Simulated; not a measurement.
input.yaml

```yaml
crystal:
  lattice:
    - [-3.4112000727, 3.4112000727, 1.8625152397]
    - [3.4112000727, -3.4112000727, 1.8625152397]
    - [3.4112000727, 3.4112000727, -1.8625152397]
  atoms:
    - { symbol: Yb, position: [0.0, 0.0, 0.0] }
    - { symbol: Yb, position: [0.75, 0.25, 0.5] }
hamiltonian:
  xc: lda
  pseudopotentials:
    kind: paw
    paw:
      Yb: "pseudopotentials/Yb.paw"
basis:
  ecutwfc: 420
  fft_grid_basis: typed
kpoints:
  mp_grid: { grid: [10, 10, 7], shift: [0, 0, 0] }
magnetization:
  spin_polarized: false
scf:
  occupations: { method: fermi_dirac, width: 0.1 }
relax:
  max_steps: 60
  f_tol: 0.01
  cell: {}
output:
  write_density: true
  write_potential: true
  elf: true
  volumetric_format: npy
```

Terminal output

```
Warning: the record states the generating functional pbe (its physics header spells it `PBE`), which answers neither for hamiltonian.xc's functional nor for the lda family's — results may be inconsistent (PPs are generated against a specific XC)
Warning: crystal.symmetry: narrowed to the stabiliser of the k-point mesh — unitary ops 16 → 4; excluded 12 operations that carry a point of the 10×10×7 mesh (shift [0, 0, 0]) off the mesh (the run samples exactly the mesh kpoints.mp_grid names, as under crystal.symmetry.detect: false, and its converged state has the mesh's symmetry, not the crystal's; ε∞, the Born charges and the force constants of a linear response (`dielectric:` by the response, `phonons.method: dfpt`) are averaged over those of the crystal's operations that the state keeps within a tolerance, where `mesh_tensors`, `unaveraged_element` or `gamma_mean_max_change_ev_ang2` stands beside them; a row that `dielectric.field_direction` solves alone is averaged likewise, with nothing beside; a Γ-centred mesh of equal divisions is mapped onto itself by every operation and keeps the whole group, as does a half-shifted one under kpoints.further_shifts: images)
band count auto-derived: 30 (N_el = 48.0; filled up to band 24; 29 by the electrons, moments and atoms)
Engine: dft, aarch64-unknown-linux-gnu
Pseudopotentials: kind: paw
Pseudopotential: Yb, paw, valence charge 24, recommended cutoff 420 eV (normal) 
Functional definition: SPW92
  exchange = slater_x
  correlation = pw_c
Crystal: 2 atoms, lattice volume = 86.691 Å³
Basis set: ecut = 420 eV, 1715 PW (Γ)
Bands: 30, of which v1, the nominal top of the filled ones, is band 24 counted from 1 (23 counted from 0)
Symmetry: 4 space group operations
k-points: 196 of 700
Non-local potential: Yb, projectors of the file, l = 0: 3, l = 1: 2, l = 2: 2, l = 3: 3
PAW form: soft (Blöchl's): semilocal exchange-correlation on the pseudo side does not see the compensation charge
PAW frozen core: Yb, regenerated for the run's functional, and the local potential with it (the file was generated under x = pbe(κ = 0.804, μ = 0.2195149727645171), c = pbe(β = 0.06672455060314922))
PAW one-centre angular grid: Yb, 590 points (default); XC on 64 Gauss nodes
Initial density: superposition of atomic densities (neutral atoms: chi_scale 0, normalization atom), corrected by the library's trained network
Initial wavefunctions: pseudopotential atomic-orbital guess
Functional: x = slater, c = lda
SCF iter   1: F=—  HF=-27120.379117 eV  |F-HF|=—  |Δ(HF+E_count)|=         —  Δρ=1.62e-2  dr2=2.09e-1  ethr=1.77e-3  ⟨swp⟩=5.7  Hψ=22128  notcnv=0
SCF iter   2: F=—  HF=-27120.350762 eV  |F-HF|=—  |Δ(HF+E_count)|=   2.84e-2  Δρ=2.89e-3  dr2=1.13e-2  ethr=4.36e-4  ⟨swp⟩=2.0  Hψ=12573  notcnv=0
SCF iter   3: F=—  HF=-27120.349385 eV  |F-HF|=—  |Δ(HF+E_count)|=   1.38e-3  Δρ=2.24e-3  dr2=8.12e-3  ethr=2.35e-5  ⟨swp⟩=1.1  Hψ=5946  notcnv=0
SCF iter   4: F=—  HF=-27120.347355 eV  |F-HF|=—  |Δ(HF+E_count)|=   2.03e-3  Δρ=5.80e-4  dr2=3.45e-4  ethr=1.69e-5  ⟨swp⟩=2.0  Hψ=9085  notcnv=0
SCF iter   5: F=—  HF=-27120.347539 eV  |F-HF|=—  |Δ(HF+E_count)|=   1.84e-4  Δρ=4.69e-4  dr2=1.90e-4  ethr=7.20e-7  ⟨swp⟩=2.3  Hψ=10903  notcnv=0
SCF iter   6: F=—  HF=-27120.347528 eV  |F-HF|=—  |Δ(HF+E_count)|=   1.10e-5  Δρ=1.88e-4  dr2=2.85e-5  ethr=3.96e-7  ⟨swp⟩=2.7  Hψ=10047  notcnv=0
SCF iter   7: F=—  HF=-27120.347522 eV  |F-HF|=—  |Δ(HF+E_count)|=   6.22e-6  Δρ=6.53e-5  dr2=3.15e-6  ethr=5.94e-8  ⟨swp⟩=2.0  Hψ=10113  notcnv=0
SCF iter   8: F=—  HF=-27120.347522 eV  |F-HF|=—  |Δ(HF+E_count)|=   1.71e-7  Δρ=5.01e-5  dr2=1.85e-6  ethr=6.56e-9  ⟨swp⟩=2.3  Hψ=10344  notcnv=0
...
basis re-selected at this cell: Δ(F+E_penalty+E_count) = -2.327e-4 eV, ΔP = +0.002 GPa vs the last step (what re-selecting the basis moved, of the pressure what is left beyond the Pulay correction that the steps carried, after the strain that the cell walked since its last selection, with what the two solves' SCF thresholds leave and, on support functions, any second-order correction that the steps lacked; it is no measure of the basis error at this ecutwfc). This SCF's stress stands 8.09e-3 GPa from its target on what of the cell is left free (relax.cell.stress_tol is 5.00e-2 GPa) and its largest allowed force component is 1.19e-4 eV/Å (relax.f_tol is 1.00e-2 eV/Å): within both
SCF converged after 6 iterations
Free energy (F): -27121.446896 eV
Harris-Foulkes:  -27121.446896 eV  (|F-HF|=0.00e0)
Internal energy: -27121.284562 eV  (E = F + TS)
E sigma→0 (E₀):  -27121.365729 eV
Entropy (-TS):   -0.162334 eV (-81.167 meV/atom)
Fermi energy:    12.969964 eV
--- Per-component energies (eV) ---
  E_band       = 107.852864
  E_kinetic    = 718.452943
  E_local      = -11725.188239  (includes V_loc(G=0)·N_el)
  E_nonlocal   = 1107.435837
  E_hartree    = 5092.842191
  E_xc         = -326.764631
  E_vxc        = -409.790076  (∫ρ·V_xc dr)
  E_paw        = -14233.891274  (= ΣΔE_a)
  E_vpaw       = 231.258366  (= ΣTr[D̂ρ^β])
  E_aug_tail   = 0.000004  (compensation charges beyond the density's cutoff)
  E_ewald      = -7758.538924
  E_core_change = 4.367531  (= ΣΔE_core)
  E_smearing   = -0.162334  (= −TS)
  E_closure    = 0.000000  (closes the sum)
  Σ components = -27121.446896   (vs F -27121.446896, Δ=0.00e0)
--- Forces (eV/Å), atoms counted from 1 ---
  atom   1  Yb    -0.00011877     0.00011877     0.00000000
  atom   2  Yb     0.00011877    -0.00011877     0.00000000
  max |Σ_I F_I| component: 0.00e0 eV/Å
--- Stress (GPa, compression-positive) ---
       -0.002273       0.000461      -0.003318
        0.000461      -0.002273      -0.003318
       -0.003317      -0.003317       0.005870
  P = ⅓ Tr σ = 0.0004 GPa (0.004 kbar)
--- Band table (eV; the first three rows and the last of 196) ---
  k-point 0: bands = ["-38.5622", "-38.5215", "-11.2390", "-10.6754", "-10.6746", "-10.5917", "-10.5915", "-10.5907", "7.4343", "10.8755", "12.2926", "12.3189", "12.3334", "12.3993", "12.4113", "12.4118", "12.4385", "12.4389", "12.4451", "12.4451", "12.5102", "12.5105", "12.5381", "12.5430", "13.9982", "15.8653", "15.9328", "15.9458", "16.6285", "16.6353"]
  k-point 1: bands = ["-38.5602", "-38.5235", "-11.2089", "-10.6713", "-10.6705", "-10.6250", "-10.5958", "-10.5957", "7.5812", "10.6939", "12.2866", "12.3130", "12.3280", "12.4009", "12.4025", "12.4029", "12.4344", "12.4344", "12.4541", "12.4545", "12.5184", "12.5185", "12.5384", "12.5428", "13.9986", "15.7148", "15.8761", "15.8883", "16.5162", "16.5229"]
  k-point 2: bands = ["-38.5545", "-38.5292", "-11.1235", "-10.7199", "-10.6597", "-10.6590", "-10.6075", "-10.6072", "8.0041", "10.1665", "12.2775", "12.2826", "12.3461", "12.3939", "12.3942", "12.3970", "12.4155", "12.4156", "12.4811", "12.4815", "12.5279", "12.5280", "12.5391", "12.5421", "14.0996", "15.3246", "15.8077", "15.8183", "16.2619", "16.2687"]
  k-point 195: bands = ["-38.5146", "-38.5117", "-11.2327", "-11.2068", "-10.7856", "-10.7690", "-10.7424", "-10.7371", "11.2164", "11.4550", "12.3238", "12.3442", "12.3913", "12.3954", "12.4007", "12.4049", "12.4142", "12.4183", "12.4450", "12.4669", "12.4928", "12.5037", "12.5060", "12.5078", "13.5748", "13.5960", "15.0387", "15.0630", "16.9082", "17.7422"]
--- Relaxed structure (21 steps of the walk, 21 accepted, 2 SCFs on fresh bases) ---
  F+E_penalty+E_count = -27121.44689570 eV   max|allowed force component| = 1.188e-4 eV/Å   (the final SCF, on the basis selected at the relaxed cell)
  cell:  # Å, volume = 58.8675 Å³
    - [-1.9130495705592732, 2.323428064469151, 1.703861960884229]
    - [2.323428064469151, -1.9130495705592732, 1.703861960884229]
    - [3.962942389683029, 3.962942389683029, -0.9522529976816647]
  atoms:
    - { symbol: Yb, position: [0.04149031054176264, -0.04149031054176264, 6.081738041109923e-34] }
    - { symbol: Yb, position: [0.7085096894582372, 0.29149031054176266, 0.4999999999999999] }
```

Command:

```sh
dft run input.yaml --threads 2 --pin off --max-ram 5120MiB --backend cpu --events-out ev --progress --plain --runs-dir out
```

On 2 threads of Arm Neoverse V2 (shared host) this took about 340 s of wall time and 670 s of CPU time.
